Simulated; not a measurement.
# Notes on HgSe

```yaml
crystal:
  lattice:
    - [4.29416, 0.00000, 0.00000]
    - [-2.14708, 3.71885, 0.00000]
    - [0.00000, -2.47923, 17.52045]
  atoms:
    - { symbol: Hg, position: [0.00000, 0.00000, 0.00000] }
    - { symbol: Hg, position: [0.73334, 0.46667, 0.20001] }
    - { symbol: Hg, position: [0.46666, 0.93333, 0.39999] }
    - { symbol: Hg, position: [0.86667, 0.73333, 0.60000] }
    - { symbol: Hg, position: [0.60000, 0.20001, 0.80001] }
    - { symbol: Se, position: [0.05000, 0.10000, 0.15000] }
    - { symbol: Se, position: [0.78334, 0.56667, 0.35001] }
    - { symbol: Se, position: [0.51666, 0.03333, 0.54999] }
    - { symbol: Se, position: [0.91667, 0.83333, 0.75000] }
    - { symbol: Se, position: [0.65000, 0.30001, 0.95001] }
```

Method: PBE, no spin polarisation; PAW, plane waves to 420 eV, 7×7×7 Γ-centred mesh, fermi-dirac occupations (width 0.0957 eV), atoms fixed.

Is it stable against the elements?

-0.18 eV an atom against the elements' usual phases (free molecules for gases, crystals otherwise, with no correction for O₂ or N₂), so it is bound against them; other compounds may still compete. Relaxing would lower it.

What does the stress say?

The pressure is 5.0 GPa (compression positive), so with the atoms held at these fractions the cell would first expand.

Describe some of the short contacts.

Hg–Se at 2.63 Å: least valence density 0.43 e/Å³ and ELF 0.34 there. These are pseudo-fields; inside the PAW spheres they differ from the all-electron ones.

Is there a gap?

It is a semimetal on this mesh, with about 0.1 states/eV a cell as the mean within 0.25 eV of the Fermi level, mostly Se p (82 %) and Hg d (12 %).

Origin: a known structure type with other elements, at an estimated volume, so it need not be a known compound.

Cost: the run behind this (10 atoms in its input) took 96 s on one thread (processor not recorded). The program was a development build.
